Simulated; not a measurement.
An input:

```yaml
crystal:
  lattice:
    - [2.7811497685, 0.0, 0.0]
    - [0.0, 2.7811497685, 0.0]
    - [0.0, 0.0, 2.7811497685]
  atoms:
    - { symbol: Pt, position: [0.0, 0.0, 0.0] }
hamiltonian:
  xc: blyp
  pseudopotentials:
    kind: paw
    paw:
      Pt: "pseudopotentials/Pt.paw"
basis:
  ecutwfc: 420
  fft_grid_basis: typed
kpoints:
  mp_grid: { grid: [13, 13, 13], shift: [0, 0, 0] }
magnetization:
  spin_polarized: false
scf:
  occupations: { method: fermi_dirac, width: 0.1 }
  lower_state_search: "off"
output:
  stress: true
```

Terminal output

```
Engine: dft, x86_64-unknown-linux-gnu
Pseudopotentials: kind: paw
Pseudopotential: Pt, paw, valence charge 18, recommended cutoff 420 eV (normal) 
Functional definition: BLYP
  parameter beta = 0.0042
  parameter a = 0.04918
  parameter b = 0.132
  parameter c = 0.2533
  parameter d = 0.349
  exchange = b88_x(beta = beta)
  correlation = lyp_c(a = a, b = b, c = c, d = d)
Crystal: 1 atoms, lattice volume = 21.512 Å³
Basis set: ecut = 420 eV, 437 PW (Γ), exchange–correlation on 40×40×40 points (8 copies of the dense FFT grid, shifted against one another)
Bands: 13, of which v1, the nominal top of the filled ones, is band 9 counted from 1 (8 counted from 0)
Symmetry: 48 space group operations
Space group: Pm-3m (ITA 221), of the structure as read, at distance tolerance 2.8e-5 Å
k-points: 84 of 2197
Non-local potential: Pt, projectors of the file, l = 0: 3, l = 1: 2, l = 2: 2, l = 3: 1
PAW form: soft (Blöchl's): semilocal exchange-correlation on the pseudo side does not see the compensation charge
PAW frozen core: Pt, regenerated for the run's functional, and the local potential with it (the file was generated under x = pbe(κ = 0.804, μ = 0.2195149727645171), c = pbe(β = 0.06672455060314922))
PAW one-centre angular grid: Pt, 590 points (default); XC on 64 Gauss nodes
Initial density: superposition of atomic densities (neutral atoms: chi_scale 0, normalization atom), corrected by the library's trained network
Initial wavefunctions: pseudopotential atomic-orbital guess
Functional: x = b88, c = lyp
SCF iter   1: F=—  HF=-12548.774093 eV  |F-HF|=—  |Δ(HF+E_count)|=         —  Δρ=6.91e-3  dr2=8.76e-3  ethr=1.77e-3  ⟨swp⟩=4.8  Hψ=5705  notcnv=0
SCF iter   2: F=—  HF=-12548.773762 eV  |F-HF|=—  |Δ(HF+E_count)|=   3.31e-4  Δρ=3.59e-3  dr2=2.25e-3  ethr=4.87e-5  ⟨swp⟩=1.0  Hψ=1768  notcnv=0
SCF iter   3: F=—  HF=-12548.773693 eV  |F-HF|=—  |Δ(HF+E_count)|=   6.86e-5  Δρ=4.98e-4  dr2=5.10e-5  ethr=1.25e-5  ⟨swp⟩=2.0  Hψ=1440  notcnv=0
SCF iter   4: F=—  HF=-12548.773713 eV  |F-HF|=—  |Δ(HF+E_count)|=   1.95e-5  Δρ=1.30e-4  dr2=3.36e-6  ethr=2.83e-7  ⟨swp⟩=2.0  Hψ=1522  notcnv=0
iter 5 did not close the SCF: its close was put off for the readings that it lacked (scf_convergence_deferred on its scf_iter line)
SCF iter   5: F=-12548.773712 eV  HF=-12548.773712 eV  |F-HF|=1.11e-8  |Δ(HF+E_count)|=   3.95e-7  Δρ=9.10e-6  dr2=4.05e-9  ethr=1.87e-8  ⟨swp⟩=2.5  Hψ=1702  notcnv=0
SCF iter   6: F=-12548.773712 eV  HF=-12548.773712 eV  |F-HF|=1.27e-10  |Δ(HF+E_count)|=   1.18e-8  Δρ=1.06e-6  dr2=1.11e-10  ethr=2.25e-11  ⟨swp⟩=1.4  Hψ=3390  notcnv=0
SCF 1 converged in 6 iterations: F = -12548.773712 eV  dr2 = 1.11e-10
SCF converged after 6 iterations
Free energy (F): -12548.773712 eV
Harris-Foulkes:  -12548.773712 eV  (|F-HF|=1.27e-10)
Internal energy: -12548.721722 eV  (E = F + TS)
E sigma→0 (E₀):  -12548.747717 eV
Entropy (-TS):   -0.051990 eV (-51.990 meV/atom)
Fermi energy:    14.733960 eV
--- Per-component energies (eV) ---
  E_band       = -263.839613
  E_kinetic    = 634.595980
  E_local      = -2009.512833  (includes V_loc(G=0)·N_el)
  E_nonlocal   = 198.993900
  E_hartree    = 747.192130
  E_xc         = -256.278942
  E_vxc        = -294.933193  (∫ρ·V_xc dr)
  E_paw        = -9484.014070  (= ΣΔE_a)
  E_vpaw       = -287.368255  (= ΣTr[D̂ρ^β])
  E_aug_tail   = 0.000185  (compensation charges beyond the density's cutoff)
  E_ewald      = -2379.837534
  E_core_change = 0.139463  (= ΣΔE_core)
  E_smearing   = -0.051990  (= −TS)
  E_closure    = 0.000000  (closes the sum)
  Σ components = -12548.773712   (vs F -12548.773712, Δ=0.00e0)
--- Stress (GPa, compression-positive) ---
      -12.502732       0.000000      -0.000000
       -0.000000     -12.502732       0.000000
       -0.000000       0.000000     -12.502732
  P = ⅓ Tr σ = -12.5027 GPa (-125.027 kbar)
```

The BLYP equation of state behind this took 0.95 s on 2 threads of Intel Xeon Platinum 8488C (Sapphire Rapids). The host was shared, so the time is rough. The program was a development build.
